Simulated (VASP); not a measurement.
Set up this calculation in VASP 6.6.1, as the native input.

```
Task                   : single point
Functional             : PBE
Potentials or basis    : VASP PAW PBE potentials, release 64 (La, H)
Cutoff                 : 520 eV
k mesh                 : 4 × 4 × 1
Occupations            : fermi-dirac, width 0.05 eV
Spin                   : no spin polarisation
Dipole correction      : no
Further INCAR settings : ALGO = Normal; EDIFF = 1e-06; NBANDS = 38
```

The structure of LaH2 lies in POSCAR:

```
LaH2
1.0
    3.8439780000      0.0000000000      0.0000000000
    1.8960440000      3.3417000000      0.0000000000
    0.0000000000      0.0000000000     21.0146590000
La H
4 8
Direct
    0.1411908157      0.1694188587      0.0793435668
    0.5426822966      0.4911173953      0.2306245369
    0.8159399411      0.8145057905      0.3781223859
    0.1431898949      0.2291055451      0.5297222762
    0.5071304741      0.5179983242      0.1150468823
    0.8738712400      0.7701789508      0.2643849229
    0.1765012334      0.1473247150      0.4118499377
    0.5319656266      0.4939800102      0.5556182472
    0.8644584191      0.8476063082      0.0345771016
    0.1953741999      0.1731457043      0.1868992497
    0.4723526660      0.5294712272      0.3341583130
    0.8544492523      0.8779779753      0.4820874324
```

The cell was built by a generator and needn't be a form met in nature.

One way to write it, as run:

INCAR

```
PREC     = Accurate       # precision mode
ENCUT    = 520            # plane-wave cutoff, eV
EDIFF    = 1E-6           # SCF threshold, eV
ISMEAR   = -1             # smearing method
SIGMA    = 0.05           # smearing width, eV
LREAL    = False          # projectors in reciprocal space
LASPH    = True           # aspherical terms in the spheres
NELM     = 100            # most SCF steps
ALGO     = Normal         # electronic algorithm
ISIF     = 2              # what is computed and relaxed
LWAVE    = False          # write WAVECAR
LCHARG   = False          # write CHGCAR
GGA      = PE             # functional
NBANDS   = 38             # bands
```

KPOINTS

```
regular mesh
0
Gamma
  4 4 1
```

Potentials or basis: VASP PAW PBE potentials, release 64 (La, H).

Run with:

```bash
$ cat potpaw_PBE.64/La/POTCAR potpaw_PBE.64/H/POTCAR > POTCAR
$ mpirun -np 1 vasp_std > vasp.out
```

It gave:

The largest force is 1.533 eV/Å. The band gap on the k mesh is none (metal or under the smearing width).

Caveat: the k mesh is coarse (spacing up to 0.47 Å⁻¹), so the values aren't converged.

Wall time 3.5 min on 1 thread of Intel(R) Xeon(R) 6975P-C (Granite Rapids) (shared host), peak memory 0.38 GiB.
